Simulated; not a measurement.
# Gap and volume across the wurtzite alloy of GaP and InP

Calculated with an electronic-structure code (density functional theory, PAW, plane waves); no spin–orbit coupling unless a column names it. Quasirandom supercells of 96 atoms; x is the share of InP. The table shows one arrangement for each x. Cell lengths and atoms (angles held) relaxed with PBEsol at the single k point (¼, ¼, ¼) without its symmetry partners; gaps are single points at Γ of the supercell, onto which other points of the small cell's zone fold.

```tsv
x	volume per atom (Å³)	HSE06 gap (eV)
0.062	20.40	2.18
0.188	21.01	2.09
0.375	21.95	2.01
0.625	23.27	1.86
```

Timing: 16 timed runs behind this took 8.1 to 92 s of wall time each (median 15 s), on one NVIDIA GB300 or H100 GPU, with 4 to 11 threads of AMD EPYC 7R13 or Arm Neoverse V2. Shared hosts; development build.
